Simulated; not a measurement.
What a trial cell of SnTe3 relaxes into

The calculation used DFT PBE, scalar-relativistic, plane waves, PAW. Cutoff 420 eV, Γ-centred k mesh, Gaussian smearing, no spin polarisation in the final step.

SnTe3 was placed on the ReO3 structure type (Pm-3m, No. 221), with Sn in place of Re, Te in place of O, at a guessed volume.

```
Sn Te
1.0
     5.05972    0.00000    0.00000
     0.00000    5.05972    0.00000
     0.00000    0.00000    5.05972
Sn Te
1 3
Direct
  0.00000 0.00000 0.00000
  0.50000 0.00000 0.00000
  0.00000 0.50000 0.00000
  0.00000 0.00000 0.50000
```

Cell and atoms relax at zero pressure; the relaxation can't lower the symmetry of the start. After a coarse first stage the cell is made exact in the group found at 0.06 Å.

Formation energies are uncorrected and refer to the elements' standard structures at the same level.

(1) What does it relax into?

(2) What are its volume, energy, density and gap?

Results:

(1) It keeps Pm-3m (No. 221). The result has the ReO3 structure. Conventional cell: a = 5.808 Å. Sn is coordinated by 6 Te at 2.90 Å; Te is coordinated by 2 Sn at 2.90 Å.

```
Sn Te
1.0
     5.80811    0.00000    0.00000
     0.00000    5.80811    0.00000
     0.00000    0.00000    5.80811
Sn Te
1 3
Direct
  0.00000 0.00000 0.00000
  0.50000 0.00000 0.00000
  0.00000 0.50000 0.00000
  0.00000 0.00000 0.50000
```

(2) The volume per atom is 48.98 Å³. The density is 4.25 g/cm³ and the energy over the elements is 0.55 eV/atom. The gap on the 8×8×8 mesh is 0 eV (a metal).

The final run used a 8×8×8 mesh on its 4-atom cell and 0.10 eV smearing. For metals, differences of a few meV/atom aren't resolved. Spin–orbit coupling is left out. A structure relaxed within its symmetry needn't be a true minimum.

Cost: 3 runs of about 1.1 core-minutes in all, on AMD EPYC 7R43 (Zen 3) (shared hosts).